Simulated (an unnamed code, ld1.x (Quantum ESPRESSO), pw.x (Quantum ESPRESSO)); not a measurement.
**From atom to crystal: PAW potential for ruthenium (Ru)**

| Item | Value |
| --- | --- |
| Element | Ru |
| Generator | ld1.x (Quantum ESPRESSO) 7.5 |
| Type | PAW |
| Functional | PBE |
| Relativity | scalar-relativistic |
| Frozen core | [Ar] 3d10 |
| Valence charge | 16 |
| Reference configuration | 4s2 4p6 4d7 5s0 5p0 (charge +1) |
| Partial waves | 4s (bound): rcut 1.30, rcutus 1.70 bohr; 5s (bound, empty): rcut 1.30, rcutus 1.70 bohr; 4p (bound): rcut 1.90, rcutus 2.20 bohr; 5p (bound, empty): rcut 1.90, rcutus 2.20 bohr; 4d (bound): rcut 2.10, rcutus 2.20 bohr; 4d channel at 4.45 Ry: rcut 2.10, rcutus 2.20 bohr |
| Local potential | all-electron potential smoothed inside 1.75 bohr (lloc = -2) |
| Core correction | Bessel-smoothed model core inside 1.55 bohr |
| Augmentation charge | PSQ, inside the norm-conserving radii |

Atomic tests: cutoffs needed: 21 Ry and 40 Ry (the cutoffs (Ry, on a coarse ladder) from which the occupation-weighted sum of valence levels, in a spherical-Bessel basis at the reference potential, stays within 10 and 1 mRy of its value at 400 Ry); ghost test: no extra level below or beside the all-electron valence levels (s, p, d, f tested) (spherical-Bessel basis up to 400 Ry, 20 bohr box); configuration tests: 2 of 7 tests not solved or not reliable.

Crystal test: sc Ru in pw.x 7.5, no spin, 13³ k-points, Fermi–Dirac smearing 0.01 Ry, cutoffs 50/400 Ry. The reference is all-electron LAPW (unnamed code) with the same functional, mesh and smearing; V0 and B0 come from Birch–Murnaghan fits to the pressures at five volumes. Errors are pseudo minus all-electron; Δ is the rms difference of the E(V) curves that follow from these fits, minima aligned, over ±6 % about the mean V0. Mesh and smearing are coarse, so the numbers serve the comparison and aren't converged zero-temperature values; the lattice is a test structure that the element need not adopt.

All-electron: a0 = 2.513 Å (V0 = 15.88 Å³/atom), B0 = 217.0 GPa.

Task: How far does the potential miss the all-electron equation of state?

Result: mean pressure error (GPa): +8.52; a0 (Å): 2.544; a0 error (%): +1.21; B0 error (%): -2.2; Δ (meV/atom): 27.6. This is a poor potential for the solid. Atomic configuration tests: 2 of 7 tests not solved or not reliable.

| V (Å³/atom) | P all-electron (GPa) | P pseudo (GPa) |
| --- | --- | --- |
| 15.074 | 12.76 | 23.15 |
| 15.470 | 5.99 | 15.33 |
| 15.867 | 0.13 | 8.54 |
| 16.264 | -4.94 | 2.65 |
| 16.660 | -9.32 | -2.47 |

Task: At the middle volume, how do free energy and pressure move when the wave cutoff is lowered (ecutrho held at 400 Ry)?

Result:

| cutoff (Ry) | shift of F (meV/atom) | shift of P (GPa) |
| --- | --- | --- |
| 22 | +819.3 | -21.40 |
| 30 | +84.9 | -1.73 |
| 40 | +24.9 | +0.38 |

The run at the middle volume (84 k-points, 13 iterations) took about 24 s on one core of a shared host (Neoverse-V1, 32 threads, 247 GiB, load 14).
